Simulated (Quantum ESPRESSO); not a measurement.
# HfC (Pmm2) in Quantum ESPRESSO: further runs

Runs on HfC. Level: PBE. Tasks: phonons.

Everything below comes from runs of Quantum ESPRESSO 7.5. Logs are shortened: lines on timing, memory, paths and dates and some standing lists are left out, and cuts for length are marked.

### Step 1. The crystal as given

Symmetry: Pmm2, No. 25, orthorhombic system. Conventional cell: a = 2.439 Å, b = 4.695 Å, c = 2.562 Å, α = 90.00°, β = 90.00°, γ = 90.00°. Hf (site symmetry mm2) is surrounded by 2 C at 2.43 Å and 4 Hf at 2.44 to 2.56 Å. C (site symmetry mm2) is surrounded by 2 Hf at 2.43 Å and 4 C at 2.44 to 2.56 Å.

The cell was built by a generator and needn't be a form met in nature.

### Step 2. Phonons, PBE, target pressure 50 GPa, at which the enthalpy is minimised

pw.in reads:

```
&CONTROL
  calculation = 'scf'
  prefix = 'pwscf'
  outdir = './tmp'
  pseudo_dir = './pseudo'
  tprnfor = .true.
  tstress = .true.
  disk_io = 'low'
/
&SYSTEM
  ibrav = 0
  nat = 2
  ntyp = 2
  ecutwfc = 45
  ecutrho = 360
  nbnd = 14
  occupations = 'smearing'
  smearing = 'mv'
  degauss = 0.01469973
/
&ELECTRONS
  conv_thr = 4d-10
  electron_maxstep = 120
  mixing_beta = 0.5
/
ATOMIC_SPECIES
Hf   178.4900 hf_pbe_v1.uspp.F.UPF
C     12.0110 c_pbe_v1.2.uspp.F.UPF
CELL_PARAMETERS angstrom
   2.4394258800    0.0000000000    0.0000000000
   0.0000000000    4.6949966100    0.0000000000
   0.0000000000    0.0000000000    2.5622747300
ATOMIC_POSITIONS crystal
Hf     0.0000000000    0.0000000000    0.0000000000
C      0.0000000000    0.5000000000    0.7500000000
K_POINTS automatic
9 5 8 0 0 0
```

relax.in reads:

```
&CONTROL
  calculation = 'vc-relax'
  prefix = 'pwscf'
  outdir = './tmp'
  pseudo_dir = './pseudo'
  tprnfor = .true.
  tstress = .true.
  disk_io = 'low'
  nstep = 40
  forc_conv_thr = 0.0001
  etot_conv_thr = 1d-06
/
&SYSTEM
  ibrav = 0
  nat = 2
  ntyp = 2
  ecutwfc = 45
  ecutrho = 360
  nbnd = 14
  occupations = 'smearing'
  smearing = 'mv'
  degauss = 0.01469973
/
&ELECTRONS
  conv_thr = 4d-10
  electron_maxstep = 120
  mixing_beta = 0.5
/
&IONS
  ion_dynamics = 'bfgs'
/
&CELL
  cell_dynamics = 'bfgs'
  press = 500
  press_conv_thr = 0.2
/
ATOMIC_SPECIES
Hf   178.4900 hf_pbe_v1.uspp.F.UPF
C     12.0110 c_pbe_v1.2.uspp.F.UPF
CELL_PARAMETERS angstrom
   2.4394258800    0.0000000000    0.0000000000
   0.0000000000    4.6949966100    0.0000000000
   0.0000000000    0.0000000000    2.5622747300
ATOMIC_POSITIONS crystal
Hf     0.0000000000    0.0000000000    0.0000000000
C      0.0000000000    0.5000000000    0.7500000000
K_POINTS automatic
9 5 8 0 0 0
```

scf2.in reads:

```
&CONTROL
  calculation = 'scf'
  prefix = 'pwscf'
  outdir = './tmp'
  pseudo_dir = './pseudo'
  tprnfor = .true.
  tstress = .true.
  disk_io = 'low'
/
&SYSTEM
  ibrav = 0
  nat = 2
  ntyp = 2
  ecutwfc = 45
  ecutrho = 360
  nbnd = 14
  occupations = 'smearing'
  smearing = 'mv'
  degauss = 0.01469973
/
&ELECTRONS
  conv_thr = 1d-13
  electron_maxstep = 120
  mixing_beta = 0.5
  startingpot = 'file'
  startingwfc = 'file'
/
ATOMIC_SPECIES
Hf   178.4900 hf_pbe_v1.uspp.F.UPF
C     12.0110 c_pbe_v1.2.uspp.F.UPF
CELL_PARAMETERS angstrom
   2.6195453224    0.0000000000    0.0000000000
   0.0000000000    3.0501651330    0.0000000000
   0.0000000000    0.0000000000    3.0376235906
ATOMIC_POSITIONS crystal
Hf     0.0000000000    0.0000000000    0.1249957833
C      0.0000000000    0.5000000000    0.6250042167
K_POINTS automatic
9 5 8 0 0 0
```

ph.in reads:

```
phonons of HfC
&INPUTPH
  prefix = 'pwscf'
  outdir = './tmp'
  tr2_ph = 1d-16
  fildyn = 'dyn'
  niter_ph = 60
  alpha_mix(1) = 0.4
/
0.0000000000 0.0000000000 0.0000000000
```

dynmat.in reads:

```
&INPUT
  fildyn = 'dyn'
  asr = 'crystal'
  filout = 'dynmat.disp'
  fileig = 'dynmat.eig'
/
```

Potentials or basis: GBRV 1.5 PBE.

On the command line:

```console
OMP_NUM_THREADS=1 pw.x -in pw.in > pw.out
OMP_NUM_THREADS=1 pw.x -in relax.in > relax.out
OMP_NUM_THREADS=1 pw.x -in scf2.in > scf2.out
OMP_NUM_THREADS=1 ph.x -in ph.in > ph.out
OMP_NUM_THREADS=1 dynmat.x -in dynmat.in > dynmat.out
```

pw.out:

```text
This program is part of the open-source Quantum ESPRESSO suite
     for quantum simulation of materials; please cite
[... 9 lines left out ...]
     --------------------
     sticks:   dense  smooth     PW     G-vecs:    dense   smooth      PW
     Sum        1167     587    191                22883     8099    1485

     Using Slab Decomposition

     bravais-lattice index     =            0
     lattice parameter (alat)  =       4.6098  a.u.
     unit-cell volume          =     198.0365 (a.u.)^3
     number of atoms/cell      =            2
     number of atomic types    =            2
     number of electrons       =        16.00
     number of Kohn-Sham states=           14
     kinetic-energy cutoff     =      45.0000  Ry
     charge density cutoff     =     360.0000  Ry
     scf convergence threshold =      4.0E-10
     mixing beta               =       0.5000
     number of iterations used =            8  plain     mixing
     Exchange-correlation= SLA  PW   PBE  PBE
                           (   1   4   3   4   0   0   0)

     celldm(1)=   4.609847  celldm(2)=   0.000000  celldm(3)=   0.000000
     celldm(4)=   0.000000  celldm(5)=   0.000000  celldm(6)=   0.000000

     crystal axes: (cart. coord. in units of alat)
               a(1) = (   1.000000   0.000000   0.000000 )
               a(2) = (   0.000000   1.924632   0.000000 )
               a(3) = (   0.000000   0.000000   1.050360 )

     reciprocal axes: (cart. coord. in units 2 pi/alat)
               b(1) = (  1.000000  0.000000  0.000000 )
               b(2) = (  0.000000  0.519580  0.000000 )
               b(3) = (  0.000000  0.000000  0.952055 )

     PseudoPot. # 1 for Hf read from file:
     hf_pbe_v1.uspp.F.UPF
     Pseudo is Ultrasoft + core correction, Zval = 12.0
     Generated by new atomic code, or converted to UPF format
     Using radial grid of  921 points,  8 beta functions with:
                l(1) =   0
                l(2) =   0
                l(3) =   0
                l(4) =   1
                l(5) =   1
                l(6) =   2
                l(7) =   2
                l(8) =   3
     Q(r) pseudized with  6 coefficients,  rinner =    1.200   1.200   1.200
                                                       1.200   1.200   1.200
                                                       1.200

     PseudoPot. # 2 for C  read from file:
     c_pbe_v1.2.uspp.F.UPF
     Pseudo is Ultrasoft + core correction, Zval =  4.0
     Generated by new atomic code, or converted to UPF format
     Using radial grid of  721 points,  4 beta functions with:
                l(1) =   0
                l(2) =   0
                l(3) =   1
                l(4) =   1
     Q(r) pseudized with  8 coefficients,  rinner =    1.100   1.100   1.100

     atomic species   valence    mass     pseudopotential
     Hf               12.00   178.49000     Hf( 1.00)
     C                 4.00    12.01100     C ( 1.00)

      4 Sym. Ops. (no inversion) found

   Cartesian axes

     site n.     atom                  positions (alat units)
         1        Hf     tau(   1) = (   0.0000000   0.0000000   0.0000000  )
         2        C      tau(   2) = (   0.0000000   0.9623159   0.7877698  )

     number of k points=    75  Marzari-Vanderbilt smearing, width (Ry)=  0.0147
                       cart. coord. in units 2pi/alat
        k(    1) = (   0.0000000   0.0000000   0.0000000), wk =   0.0055556
        k(    2) = (   0.0000000   0.0000000   0.1190068), wk =   0.0111111
        k(    3) = (   0.0000000   0.0000000   0.2380137), wk =   0.0111111
        k(    4) = (   0.0000000   0.0000000   0.3570205), wk =   0.0111111
        k(    5) = (   0.0000000   0.0000000  -0.4760274), wk =   0.0055556
        k(    6) = (   0.0000000   0.1039160   0.0000000), wk =   0.0111111
[... 67 lines left out ...]
        k(   74) = (   0.4444444   0.2078320   0.3570205), wk =   0.0444444
        k(   75) = (   0.4444444   0.2078320  -0.4760274), wk =   0.0222222

     Dense  grid:    22883 G-vectors     FFT dimensions: (  27,  54,  30)

     Smooth grid:     8099 G-vectors     FFT dimensions: (  20,  40,  24)

     Check: negative core charge=   -0.000004

     Initial potential from superposition of free atoms

     starting charge      14.0000, renormalised to      16.0000

     negative rho (up, down):  1.264E-01 0.000E+00
     Starting wfcs are   17 randomized atomic wfcs

     Self-consistent Calculation

     iteration #  1     ecut=    45.00 Ry     beta= 0.50
     Davidson diagonalization with overlap
     ethr =  1.00E-02,  avg # of iterations =  2.5

     negative rho (up, down):  1.145E-01 0.000E+00

     total energy              =    -169.53022226 Ry
     estimated scf accuracy    <       1.74230213 Ry

     iteration #  2     ecut=    45.00 Ry     beta= 0.50
     Davidson diagonalization with overlap
     ethr =  1.00E-02,  avg # of iterations =  2.0

     negative rho (up, down):  1.130E-01 0.000E+00

     total energy              =    -169.53363026 Ry
     estimated scf accuracy    <       4.26535434 Ry
[... 55 lines left out ...]
     iteration #  9     ecut=    45.00 Ry     beta= 0.50
     Davidson diagonalization with overlap
     ethr =  2.62E-10,  avg # of iterations =  2.1

     negative rho (up, down):  1.123E-01 0.000E+00

     total energy              =    -170.08298903 Ry
     estimated scf accuracy    <       0.00000002 Ry

     iteration # 10     ecut=    45.00 Ry     beta= 0.50
     Davidson diagonalization with overlap
     ethr =  1.16E-10,  avg # of iterations =  1.0

     negative rho (up, down):  1.123E-01 0.000E+00

     End of self-consistent calculation

          k = 0.0000 0.0000 0.0000 (  1009 PWs)   bands (ev):

   -48.6598 -17.4498 -16.1266 -15.6261   0.9149   8.3885  10.1702  10.4455
    15.8047  17.1149  17.8122  19.0079  20.3134  23.1491

          k = 0.0000 0.0000 0.1190 (   997 PWs)   bands (ev):

   -48.6220 -17.3979 -16.5725 -15.5912   1.2010   9.0469  10.1443  11.0826
    14.7687  17.2064  17.7049  17.9368  20.4455  22.2906

          k = 0.0000 0.0000 0.2380 (  1016 PWs)   bands (ev):

   -48.5299 -17.5559 -17.2704 -15.5062   1.9915   9.9464  10.0352  11.7511
    14.2315  16.0492  17.4211  18.4302  20.3622  20.7814

          k = 0.0000 0.0000 0.3570 (  1012 PWs)   bands (ev):

   -48.4362 -18.4371 -17.1389 -15.4194   3.0768   9.5249   9.6141  10.9000
    15.3338  16.9099  17.5681  18.9769  19.1164  21.1458
[... 343 lines left out ...]
   -48.1146 -19.0351 -17.0449 -16.7844   5.3332   9.0903  10.7219  11.4475
    13.7370  14.0493  16.4320  17.5731  21.0297  22.2330

          k = 0.4444 0.2078 0.3570 (  1017 PWs)   bands (ev):

   -48.0249 -18.8862 -17.8649 -16.6683   6.1134   9.0088  10.0614  11.4892
    12.4456  14.1329  16.0760  19.7305  21.8371  22.7992

          k = 0.4444 0.2078-0.4760 (  1012 PWs)   bands (ev):

   -47.9874 -18.8229 -18.1846 -16.6193   6.5641   8.4137  10.4883  10.8853
    12.5896  14.0715  15.5528  19.9614  21.4975  23.6698

     the Fermi energy is    12.6735 ev

!    total energy              =    -170.08298903 Ry
     estimated scf accuracy    <          6.5E-11 Ry
     smearing contrib. (-TS)   =       0.00035995 Ry
     internal energy E=F+TS    =    -170.08334899 Ry

     The total energy is F=E-TS. E is the sum of the following terms:
     one-electron contribution =     -24.97367516 Ry
     hartree contribution      =      19.36819169 Ry
     xc contribution           =     -79.25234191 Ry
     ewald contribution        =     -85.22552360 Ry

     convergence has been achieved in  10 iterations

     negative rho (up, down):  1.123E-01 0.000E+00

     Forces acting on atoms (cartesian axes, Ry/au):

     atom    1 type  1   force =     0.00000000    0.00000000    0.00346602
     atom    2 type  2   force =     0.00000000    0.00000000   -0.00346602

     Total force =     0.004902     Total SCF correction =     0.000002

     Computing stress (Cartesian axis) and pressure

     negative rho (up, down):  1.123E-01 0.000E+00
          total   stress  (Ry/bohr**3)                   (kbar)     P=      108.37
   0.00357675   0.00000000   0.00000000          526.16        0.00        0.00
   0.00000000  -0.00331226   0.00000000            0.00     -487.25        0.00
   0.00000000   0.00000000   0.00194556            0.00        0.00      286.20

=------------------------------------------------------------------------------=
   JOB DONE.
=------------------------------------------------------------------------------=
```

relax.out:

```text
This program is part of the open-source Quantum ESPRESSO suite
     for quantum simulation of materials; please cite
[... 9 lines left out ...]
     --------------------
     sticks:   dense  smooth     PW     G-vecs:    dense   smooth      PW
     Sum        1167     587    191                22883     8099    1485
[... 1191 lines left out ...]
   0.00342411   0.00000000   0.00000000          503.70        0.00        0.00
   0.00000000   0.00338381   0.00000000            0.00      497.77        0.00
   0.00000000   0.00000000   0.00343760            0.00        0.00      505.69

=------------------------------------------------------------------------------=
   JOB DONE.
=------------------------------------------------------------------------------=
```

It took 5.8 min on 1 thread of Arm Neoverse V2, shared host; peak memory 0.21 GiB.

What came out:

```
Free energy                            : -2317.3299 eV
Relaxed volume                         : 12.14 Å³/atom
Relaxed cell                           : a = 2.620 Å, b = 3.050 Å, c = 3.038 Å, α = 90.00°, β = 90.00°, γ = 90.00°
Space group after relaxing (to 0.05 Å) : P4/mmm (No. 123)
Pressure after relaxing                : 50.2 GPa
Band gap on the k mesh                 : none (metal or under the smearing width)
Highest phonon frequency at Γ          : 634 cm⁻¹
Most unstable mode                     : 511i cm⁻¹
```

The path:
| step | energy change (eV) | largest force (eV/Å) | pressure (GPa) | volume (Å³) |
| --- | --- | --- | --- | --- |
| 1 | 0.0000 | 0.0891 | 10.84 | 29.35 |
| 2 | -0.2252 | 2.5968 | 63.82 | 23.64 |
| 3 | -0.8390 | 3.1717 | 60.21 | 24.12 |
| 4 | -1.4646 | 3.3341 | 57.08 | 24.53 |
| 5 | -2.4178 | 3.4022 | 51.89 | 24.94 |
| 6 | -3.1816 | 0.4241 | 56.05 | 25.15 |
| 7 | -3.6485 | 0.4615 | 33.33 | 26.49 |
| 8 | -3.4902 | 0.7804 | 42.58 | 25.69 |
| 9 | -3.4048 | 0.5365 | 46.87 | 25.20 |
| 10 | -3.2674 | 0.6541 | 50.30 | 24.56 |
| 11 | -3.2111 | 0.1692 | 49.97 | 24.27 |
| 12 | -3.2194 | 0.0564 | 49.77 | 24.27 |
| 13 | -3.2224 | 0.0043 | 49.90 | 24.28 |
| 14 | -3.2192 | 0.0017 | 50.00 | 24.27 |
| 15 | -3.2194 | 0.0000 | 50.00 | 24.27 |

Final structure:
```
Hf C
1.0
     2.61955    0.00000    0.00000
     0.00000    3.05017    0.00000
     0.00000    0.00000    3.03762
Hf C
1 1
Direct
  0.00000 0.00000 0.12500
  0.00000 0.50000 0.62500
```

Phonon frequencies in cm⁻¹ (negative: imaginary):
```csv
q point,frequencies
"(0.000, 0.000, 0.000)",-511 -13 -7 5 614 634
```

Caveat: the mesh is thin for the phonons of a metal; some modes are imaginary; the volume moved by over 15 % at a fixed basis, so the end points are rough; the cell is more than 3 GPa from zero pressure, which shifts response properties; the cell relaxed to another space group than the one typed. The run has no spin-orbit coupling, so splittings on Hf are missing.

(Continued in part 2 of 2.)
